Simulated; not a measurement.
Level of theory: DFT PBE, scalar-relativistic, plane waves, PAW. Settings: cutoff 420 eV, Γ-centred meshes spaced at most about 0.3 Å⁻¹ (2π included), Gaussian smearing. No spin polarisation.

Temperature and zero-point effects are left out.

Compare these two cells of MgCd3Se4, each relaxed at this level.

A.

```yaml
crystal:
  lattice:
    - [-3.07236, 3.07236, 6.14275]
    - [3.07236, -3.07236, 6.14275]
    - [3.07236, 3.07236, -6.14275]
  atoms:
    - { symbol: Mg, position: [0.00000, 0.00000, 0.00000] }
    - { symbol: Cd, position: [0.25000, 0.75000, 0.50000] }
    - { symbol: Cd, position: [0.75000, 0.25000, 0.50000] }
    - { symbol: Cd, position: [0.50000, 0.50000, 0.00000] }
    - { symbol: Se, position: [0.87817, 0.36647, 0.00000] }
    - { symbol: Se, position: [0.36647, 0.87817, 0.00000] }
    - { symbol: Se, position: [0.12183, 0.12183, 0.48830] }
    - { symbol: Se, position: [0.63353, 0.63353, 0.51170] }
```

B.

```yaml
crystal:
  lattice:
    - [4.35311, 0.00000, 0.00000]
    - [-2.17655, 3.76990, 0.00000]
    - [0.00000, 0.00000, 14.16055]
  atoms:
    - { symbol: Mg, position: [0.00000, 0.00000, 0.74891] }
    - { symbol: Cd, position: [0.00000, 0.00000, 0.25130] }
    - { symbol: Cd, position: [0.33333, 0.66667, 0.99753] }
    - { symbol: Cd, position: [0.33333, 0.66667, 0.50575] }
    - { symbol: Se, position: [0.00000, 0.00000, 0.93290] }
    - { symbol: Se, position: [0.00000, 0.00000, 0.44108] }
    - { symbol: Se, position: [0.33333, 0.66667, 0.69535] }
    - { symbol: Se, position: [0.33333, 0.66667, 0.18717] }
```

Question: Which is lower in energy, and by how much?

Answer: They are level within the accuracy (1 meV/atom apart, with A the lower in these runs). A has Mg and Cd ordered on zinc blende sites, space group I-42m (No. 121), 29.0 Å³/atom and a gap of 0.99 eV on its mesh; B has Mg and Cd ordered on wurtzite sites, space group P3m1 (No. 156), 29.0 Å³/atom and a gap of 0.87 eV. Counting Se atoms around Cd and Mg (those within 1.25 times the shortest such distance or 1.15 times the sum of covalent radii, 1.27 where that leaves under three), A and B both have Mg 4, Cd 4. Both come from invented guesses.

Kohn–Sham gaps at this level usually fall short of measured ones. Cells relaxed within their symmetry can be saddle points.
